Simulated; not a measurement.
**Sc3AlN4: the band gap up the ladder of functionals**

One table from this session's results is given with a row withheld; the runs are named, their logs left out.

Code: an electronic-structure code. PAW datasets, plane waves. Spin-unpolarised throughout. Whether this structure exists isn't addressed.

### Starting point

The cell was relaxed beforehand with r2SCAN.

The symmetry is Imm2 (No. 44, orthorhombic); a = 3.580 Å, b = 8.857 Å, c = 6.318 Å in the conventional setting, 12.52 Å³ an atom. Near Al stand 5 N at 1.94–2.21 Å; near Sc stand 5 N at 2.08–2.26 Å; near N stand 4 Sc at 2.08–2.22 Å and 1 Al at 2.21 Å; near N stand 1 Al at 1.94 Å and 4 Sc at 2.12–2.26 Å; near Sc stand 5 N at 2.12–2.26 Å.

Coordinates:

```cif
data_structure
_symmetry_space_group_name_H-M 'P 1'
_symmetry_Int_Tables_number 1
_cell_length_a 5.7267
_cell_length_b 5.7267
_cell_length_c 6.3178
_cell_angle_alpha 123.477
_cell_angle_beta 123.477
_cell_angle_gamma 36.429
_cell_volume 100.17
loop_
_atom_site_label
_atom_site_type_symbol
_atom_site_fract_x
_atom_site_fract_y
_atom_site_fract_z
_atom_site_occupancy
Al1 Al 0.03123 0.03123 0.37143 1
Sc1 Sc 0.28577 0.28577 0.95154 1
N1 N 0.78180 0.78180 0.11638 1
N2 N 0.03126 0.03126 0.67798 1
Sc2 Sc 0.53125 0.53125 0.85857 1
Sc3 Sc 0.77672 0.77672 0.44250 1
N3 N 0.28072 0.28072 0.61529 1
N4 N 0.53125 0.53125 0.21631 1
```

Set-up of the first run:

input.yaml reads:

```yaml
crystal:
  lattice:
    - [5.3924530764, -1.790016103, -0.7158399658]
    - [5.3924530764, 1.790016103, -0.7158399658]
    - [-2.9599943422, 0.0, 5.5814619401]
  atoms:
    - { symbol: Al, position: [1.0312284558, 1.0312284558, 0.3714260578] }
    - { symbol: Sc, position: [0.285773423, 0.285773423, 0.9515417184] }
    - { symbol: "N", position: [0.7818008171, 0.7818008171, 0.1163765603] }
    - { symbol: "N", position: [0.0312553758, 0.0312553758, 0.677980279] }
    - { symbol: Sc, position: [0.5312478659, 0.5312478659, 0.858570686] }
    - { symbol: Sc, position: [0.7767216369, 0.7767216369, 0.4425019852] }
    - { symbol: "N", position: [0.2807209211, 0.2807209211, 0.6152945984] }
    - { symbol: "N", position: [0.5312515044, 0.5312515044, 0.2163081149] }
kpoints:
  mp_grid: { grid: [8, 8, 8] }
  band_path:
    path:
      - [[0.0, 0.0, 0.0], [0.4999990079449, 0.4999990079449, 1.984110100889e-06], [0.2908423512326, 0.7091556646573, 1.984110100889e-06]]
      - [[-0.2908433432876, 0.2908433432876, -1.711207782409e-17], [0.0, 0.0, 0.0], [0.3771966752085, 0.3771966752085, -0.754393350417]]
      - [[0.6228023327345, 0.6228023327345, -0.245604665469], [0.4999990079449, 0.4999990079449, 1.984110100889e-06]]
      - [[0.0, 0.0, 0.0], [-9.671916945259e-13, 0.499999999999, -0.4999999999981], [0.2499995039715, 0.7499995039715, -0.499999007943], [0.4999995039715, 0.4999995039715, -0.499999007943], [0.0, 0.0, 0.0], [-4.960275251638e-07, 0.4999995039725, 9.920550504444e-07], [0.2499995039715, 0.7499995039715, -0.499999007943]]
    npoints: 10
hamiltonian:
  xc: pbe
scf:
  occupations: { method: fermi_dirac, width: 0.02 }
  n_extra_bands: 6
output:
  forces: true
  stress: true
  eigenvalues: true
```

On the command line:

```
$ dft run input.yaml --threads 4 --pin off --max-ram 6451MiB --backend cpu --events-out ev --progress --plain --runs-dir out
```

Steps of the session up to this table: Band structure with PBE; r2SCAN; Single point with HSE06; PBE0.

One table of the session follows, with a row left open; its other results are not shown here.

```
 level  gap (eV)
   PBE         ?
r2SCAN      1.27
 HSE06      2.01
  PBE0      2.70
```

Q: Estimate the row for PBE from the others.

**Answer.** gap (eV): 0.89. In the column «gap (eV)» it is the lowest.

Meshes: PBE 8×8×8, r2SCAN 8×8×8, HSE06 4×4×4, PBE0 4×4×4

In words: PBE gives the least gap, 0.89 eV, and PBE0 the largest, 2.70 eV. PBE reaches 44 % of the HSE06 value, and r2SCAN 63 %. PBE0 lies 0.69 eV above HSE06, which differs from it by screening the long-range exchange.

Caveats from the session: Warnings in the runs' records: stress scf threshold loose, stress exchange threshold loose.

Wall times with 8 atoms in the input: PBE band structure, 18 s; r2SCAN single point, 34 s; HSE06 single point, 2.4 min; PBE0 single point, 2.5 min. They ran on 4 threads of Arm Neoverse V1. Each time covers all that its run computed. The hosts were shared, so the times are rough. The program was a development build.
